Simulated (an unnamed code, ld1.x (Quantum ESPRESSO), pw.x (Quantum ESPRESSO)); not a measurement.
# Equation-of-state test of one RRKJ potential (Pd)

```
Element                 : palladium (Pd)
Generator               : ld1.x (Quantum ESPRESSO) 7.5
Type                    : norm-conserving RRKJ (Kleinman–Bylander form)
Functional              : PBEsol
Relativity              : scalar-relativistic
Frozen core             : [Kr]
Valence charge          : 10
Reference configuration : 4d10 5s0
Partial waves           : 5p channel at 0.05 Ry: rc 2.30 bohr; 4d (bound): rc 1.50 bohr; 5s (bound, empty): rc 2.20 bohr
Local potential         : the s channel
Core correction         : Bessel-smoothed model core inside 1.05 bohr
```

Crystal test: fcc Pd in pw.x 7.5, no spin, 15³ k-points, Fermi–Dirac smearing 0.01 Ry, cutoffs 85/340 Ry. The reference is all-electron LAPW (unnamed code) with the same functional, mesh and smearing; V0 and B0 come from Birch–Murnaghan fits to the pressures at five volumes. Errors are pseudo minus all-electron; Δ is the rms difference of the E(V) curves that follow from these fits, minima aligned, over ±6 % about the mean V0. Mesh and smearing are coarse, so the numbers serve the comparison and aren't converged zero-temperature values; the lattice is a test structure that the element need not adopt.

All-electron: a0 = 3.878 Å (V0 = 14.59 Å³/atom), B0 = 202.2 GPa.

How far does the potential miss the all-electron equation of state?

mean pressure error (GPa): +10.89; a0 (Å): 3.944; a0 error (%): +1.70; B0 error (%): -7.7; Δ (meV/atom): 32.3. This is a poor potential for the solid.

```tsv
V (Å³/atom)	P all-electron (GPa)	P pseudo (GPa)
13.897	11.16	24.38
14.262	4.81	16.71
14.628	-0.59	10.15
14.994	-5.18	4.56
15.359	-9.08	-0.22
```

At the middle volume, how do free energy and pressure move when the wave cutoff is lowered (ecutrho kept at four times it)?

```
cutoff (Ry)  shift of F (meV/atom)  shift of P (GPa)
         38                +5766.6           -277.44
         51                 +428.4            -37.10
         68                   +2.3             -0.16
```

Input at the middle volume:

```
&control
  calculation='scf', prefix='x', pseudo_dir='./', outdir='./tmp', tstress=.true., disk_io='low'
/
&system
  ibrav=0, nat=1, ntyp=1, ecutwfc=85, ecutrho=340, nbnd=12,
  occupations='smearing', smearing='fd', degauss=0.01
/
&electrons
  conv_thr=1e-09, mixing_beta=0.4, electron_maxstep=70
/
ATOMIC_SPECIES
Pd 1.0 Pd.UPF
CELL_PARAMETERS angstrom
  0.00000000 1.94111673 1.94111673
  1.94111673 0.00000000 1.94111673
  1.94111673 1.94111673 0.00000000
ATOMIC_POSITIONS crystal
Pd 0.0000 0.0000 0.0000
K_POINTS automatic
15 15 15 0 0 0
```

```bash
pw.x < Pd.scf.in > Pd.scf.out
```

Lines of the output:

```
Message from routine setup:
     using ibrav=0 with symmetry is DISCOURAGED, use correct ibrav instead
     lattice parameter (alat)  =       5.1876  a.u.
     unit-cell volume          =      98.7146 (a.u.)^3
     number of electrons       =        10.00
     number of Kohn-Sham states=           12
     kinetic-energy cutoff     =      85.0000  Ry
     charge density cutoff     =     340.0000  Ry
     scf convergence threshold =      1.0E-09
     Exchange-correlation= PBESOL
     number of k points=   120  Fermi-Dirac smearing, width (Ry)=  0.0100
     iteration #  1     ecut=    85.00 Ry     beta= 0.40
     total energy              =     -80.43656247 Ry
     estimated scf accuracy    <       0.27016319 Ry
     iteration #  2     ecut=    85.00 Ry     beta= 0.40
     total energy              =     -80.48590655 Ry
     estimated scf accuracy    <       0.00118837 Ry
     iteration #  3     ecut=    85.00 Ry     beta= 0.40
     total energy              =     -80.48616696 Ry
     estimated scf accuracy    <       0.00025686 Ry
     iteration #  4     ecut=    85.00 Ry     beta= 0.40
     total energy              =     -80.48617494 Ry
     estimated scf accuracy    <       0.00000776 Ry
     iteration #  5     ecut=    85.00 Ry     beta= 0.40
     total energy              =     -80.48617577 Ry
     estimated scf accuracy    <       0.00000011 Ry
     iteration #  6     ecut=    85.00 Ry     beta= 0.40
     total energy              =     -80.48617583 Ry
     estimated scf accuracy    <          2.7E-09 Ry
     iteration #  7     ecut=    85.00 Ry     beta= 0.40
     the Fermi energy is    14.3802 ev
!    total energy              =     -80.48617583 Ry
     estimated scf accuracy    <          2.0E-10 Ry
     smearing contrib. (-TS)   =      -0.00721905 Ry
     The total energy is F=E-TS. E is the sum of the following terms:
     one-electron contribution =       9.96303828 Ry
     hartree contribution      =       7.42932944 Ry
     xc contribution           =     -35.37625433 Ry
     ewald contribution        =     -62.49507016 Ry
     convergence has been achieved in   7 iterations
          total   stress  (Ry/bohr**3)                   (kbar)     P=      101.54
```

The run at the middle volume (120 k-points, 7 iterations) took about 15 s on one core of a shared host (Neoverse-V1, 32 threads, 247 GiB, load 9).
